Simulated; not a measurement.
A crystal relaxed with r2SCAN in a PAW code has space group Pmn2_1 (No. 31) and a = 3.932 Å, b = 7.863 Å, c = 5.551 Å.

```json
{"atom": "P", "site": "2a", "x": "0.0000", "y": "0.3789", "z": "0.0001"}
{"atom": "Ga", "site": "2a", "x": "0.5000", "y": "0.3815", "z": "0.2419"}
{"atom": "Xx", "site": "2a", "x": "0.0000", "y": "0.8715", "z": "0.9998"}
{"atom": "Ga", "site": "2a", "x": "0.5000", "y": "0.8681", "z": "0.2583"}
```

r2SCAN gives a direct gap of 1.58 eV at Γ. The lowest empty level at Z lies only 1 meV higher, so the place of the conduction bottom isn't settled. HSE06 gives a direct gap of 2.01 eV at Γ. The lowest empty level at Z lies only 10 meV higher, so the place of the conduction bottom isn't settled. Meshes: r2SCAN 6×4×6, HSE06 4×2×4.

Problem. Which element is Xx?
A. Sb
B. Bi
C. N
D. As

Solution. D. Xx is As: Ga₂AsP, ordered on the zincblende lattice (Pmn2_1) with 8 atoms a cell. Around P lie 4 Ga at 2.36–2.38 Å; around Ga lie 3 P at 2.37–2.38 Å and 1 As at 2.45 Å; around As lie 4 Ga at 2.43–2.45 Å; around Ga lie 1 P at 2.36 Å and 3 As at 2.43–2.45 Å.

Simulation only: spin-unpolarised, and no claim that this is the phase found in nature.

The runs are scalar-relativistic, without spin-orbit coupling.

The meshes of the hybrids are coarse, so their gaps aren't converged to the digits shown.

Run times: 6 timed runs behind this (inputs of 8 atoms) took 23 s to 2.2 min of wall time each (median 63 s), on 4 threads of Arm Neoverse V2. For example: r2SCAN single point, 23 s; r2SCAN relaxation, 74 s; HSE06 single point, 2.2 min. The times give a sense of scale, and aren't a controlled comparison. The hosts were shared, so the times are rough. The program was a development build.
